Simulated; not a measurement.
**Relaxing lanthanum (omega (AlB2-type))**

Method: DFT, LDA (PW92), plane waves (420 eV) with PAW, scalar-relativistic. (PAW data from PBE, frozen cores regenerated.)

k-point mesh 6×6×9, Fermi-Dirac smearing 0.1 eV, no spin polarisation. Cell and atoms relax.

Starting structure:

```yaml
crystal:
  lattice:
    - [5.957452521, 0.0, 0.0]
    - [-2.9787262605, 5.159305225, 0.0]
    - [0.0, 0.0, 3.6519183953]
  atoms:
    - { symbol: La, position: [0.0, 0.0, 0.0] }
    - { symbol: La, position: [0.3333333333, 0.6666666667, 0.5] }
    - { symbol: La, position: [0.6666666667, 0.3333333333, 0.5] }
hamiltonian:
  xc: lda
  pseudopotentials:
    kind: paw
    paw:
      La: "pseudopotentials/La.paw"
basis:
  ecutwfc: 420
  fft_grid_basis: typed
kpoints:
  mp_grid: { grid: [6, 6, 9], shift: [0, 0, 0] }
magnetization:
  spin_polarized: false
scf:
  occupations: { method: fermi_dirac, width: 0.1 }
relax:
  max_steps: 60
  f_tol: 0.01
  cell: {}
output:
  write_density: true
  write_potential: true
  elf: true
  volumetric_format: npy
```

**Question.** What cell does the relaxation end in?

**Answer.** P6/mmm with a = 5.728 Å, c = 3.432 Å (c/a = 0.599); 32.51 Å³ per atom against 37.42 at the start (-13.1 %).

**Question.** How much energy does the relaxation gain?

**Answer.** 58.0 meV per atom.

Run time: the run behind this (3 atoms in its input) took 20 s (wall time) on 2 threads (processor not recorded). The program was a development build.
